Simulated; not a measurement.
Computed with an electronic-structure code, DFT PBE, scalar-relativistic, plane waves, PAW. Settings: cutoff 420 eV, Γ-centred meshes spaced at most about 0.3 Å⁻¹, and about 0.25 Å⁻¹ or finer for metals (2π included), Gaussian smearing. No spin polarisation.

All energies are static (0 K, no zero-point motion).

Compare these two cells of Sn₂TeO₃, each relaxed at this level.

A.

```
Sn Te O
1.0
     6.39813    0.00000    0.00000
     0.00000    6.39813    0.00000
     0.00000    0.00000    4.06745
Sn Te O
2 1 3
Direct
  0.50000 0.00000 0.50000
  0.00000 0.50000 0.50000
  0.50000 0.50000 0.50000
  0.50000 0.00000 0.00000
  0.00000 0.50000 0.00000
  0.50000 0.50000 0.00000
```

B.

```
Sn Te O
1.0
     5.88825    0.00000    0.00000
    -2.94412    5.09937    0.00000
     0.00000    0.00000    3.10469
Sn Te O
2 1 3
Cartesian
  0.0000 3.3996 0.0000
  2.9441 1.6998 0.0000
  0.0000 0.0000 0.0000
  2.9441 0.0000 1.5523
  1.4721 2.5497 1.5523
  -1.4721 2.5497 1.5523
```

Task: Which would you expect to be lower, and how large is the difference?

Result: B is lower, by 230 meV/atom. A has space group P4/mmm (No. 123), 27.8 Å³/atom and no gap on its mesh; B has space group P6/mmm (No. 191), 15.5 Å³/atom and no gap. Counting O or Te atoms around Sn (for each partner element, those within 1.25 times its shortest distance or 1.15 times the sum of covalent radii, where it is the nearest in units of that sum or under 1.3; a plus sign parts groups by distance over the sum of covalent radii), A has Sn 2+2 and B has Sn 9. The denser one is the lower, and pressure would at first widen the difference. Both come from invented guesses. The lowest form computed isn't among them: it has space group P-4m2 (No. 115), 18.2 Å³/atom and lies 103 meV/atom below the best shown.

These runs have no spin–orbit coupling, which can matter for Te. The zero gap of P4/mmm may come from the functional, which often closes small gaps. Cells relaxed within their symmetry can be saddle points. Some structure types and database cells were kept out of the candidates from the start, so a known form may be missing.
